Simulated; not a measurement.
Elements on the sites of an ideal fcc lattice, at a guessed lattice constant:

```
Mg Si Ca Ti Ga
1.0
    -4.38530   -4.38530    0.00000
     0.00000    4.38530    4.38530
    -4.38530    4.38530   -4.38530
Mg Si Ca Ti Ga
3 1 1 4 3
Direct
  0.00000 0.00000 0.00000
  0.83333 0.16667 0.66667
  0.00000 0.50000 0.00000
  0.16667 0.83333 0.33333
  0.50000 0.50000 0.00000
  0.50000 0.00000 0.00000
  0.66667 0.33333 0.33333
  0.16667 0.33333 0.33333
  0.66667 0.83333 0.33333
  0.33333 0.16667 0.66667
  0.83333 0.66667 0.66667
  0.33333 0.66667 0.66667
```

Cell and atoms were relaxed without symmetry on coarser meshes and computed once more. Method: DFT r2SCAN, scalar-relativistic, plane waves, PAW.

Settings: cutoff 500 eV, Γ-centred mesh 6×6×5 on the computed 12-atom cell, Gaussian smearing of 0.10 eV; no spin polarisation.

The relaxation ran on 3×3×2 (shifted) k points with a smearing of 0.1 eV, from sites shaken by 0.02 Å.

**Question.** What does the relaxation give?

**Answer.** A volume of 18.74 Å³/atom and no gap on the mesh. It lies 0.06 eV/atom above the elements' standard states (static lattices, no corrections for gases). The atoms leave their sites by 0.24 Å (root mean square) and 0.46 Å at most, and the cell stretches by up to 3.9 % at fixed volume.

```
Mg Si Ca Ti Ga
1.0
    -4.12275   -4.34031   -0.01673
    -0.00063    4.35767    4.34897
    -3.98256    4.18339   -4.17406
Mg Si Ca Ti Ga
3 1 1 4 3
Direct
  0.99398 0.00071 0.02452
  0.83972 0.16903 0.68743
  0.99343 0.49183 0.02468
  0.17783 0.83850 0.32623
  0.50187 0.50086 0.93599
  0.48393 0.99147 0.02395
  0.65206 0.31697 0.34653
  0.18337 0.34068 0.36697
  0.65307 0.83388 0.34629
  0.32768 0.12766 0.64916
  0.86505 0.68094 0.62849
  0.32929 0.70055 0.64788
```

The final mesh leaves forces up to 0.22 eV/Å and stresses up to 0.5 GPa: the relaxation ran on a coarser mesh, so the cell's shape, its bonds and its energy belong partly to that mesh.

Cost: 2 runs of about 22 core-minutes in all (earlier runs that led there not counted), on Arm Neoverse V2 (shared hosts).